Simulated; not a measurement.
## Os, beta-Sn type: geometry optimisation

Method: DFT, PBE, plane waves (420 eV) with PAW, scalar-relativistic.

k-point mesh 14×14×9, Fermi-Dirac smearing 0.1 eV, no spin polarisation. Cell and atoms relax.

Starting structure:

```xyz
2
Lattice="-2.3784 2.3784 1.2986 2.3784 -2.3784 1.2986 2.3784 2.3784 -1.2986" Properties=species:S:1:pos:R:3 pbc="T T T"
Os    0.0000    0.0000    0.0000
Os    0.0000    2.3784    0.6493
```

The pressure at the start is 34.2 GPa. By how much does the volume change?

From 14.69 to 15.42 Å³ per atom, 4.9 %. The final cell has a = 2.786 Å, b = 8.054 Å, c = 2.748 Å.

The cell has left the beta-Sn structure type; it ends in Cmcm.

How much energy does the relaxation gain?

956.4 meV per atom.

Path of the relaxation (the plane waves are chosen anew near the end, which can shift the energy a little):

| step | E − E(final) (meV/atom) | V (Å³/atom) | P (GPa) | max force (eV/Å) |
| --- | --- | --- | --- | --- |
| 0 | 956.39 | 14.691 | 34.17 | 0.009 |
| 1 | 840.89 | 16.778 | -10.95 | 0.004 |
| 2 | 817.26 | 16.228 | -1.91 | 0.004 |
| 3 | 815.89 | 16.114 | 0.31 | 0.003 |
| 4 | 815.34 | 16.105 | 0.65 | 0.001 |
| 5 | 813.27 | 16.167 | 0.03 | 0.021 |
| 6 | 791.50 | 16.086 | 0.13 | 0.166 |
| 7 | 729.44 | 15.954 | -0.19 | 0.454 |
| 8 | 595.86 | 15.794 | -0.48 | 0.715 |
| 9 | 374.22 | 15.538 | 0.46 | 0.481 |
| 10 | 168.23 | 15.211 | 4.14 | 0.206 |
| 11 | 58.73 | 14.954 | 7.77 | 0.263 |
| 12 | 55.03 | 15.192 | -1.63 | 0.347 |
| 13 | 50.38 | 15.172 | 0.32 | 0.013 |
| 14 | 50.35 | 15.189 | 0.02 | 0.001 |
| 15 | 6.97 | 15.189 | 4.76 | 0.000 |
| 16 | 0.23 | 15.381 | 0.63 | 0.018 |
| 17 | 0.10 | 15.415 | 0.01 | 0.001 |
| 18 | 0.00 | 15.415 | -0.01 | 0.001 |

The k-point mesh keeps fewer symmetry operations than the starting structure has, so the cell can leave it.

The PBE relaxation behind this (2 atoms in its input) took 8.1 min (wall time) on one thread (processor not recorded). The program was a development build.
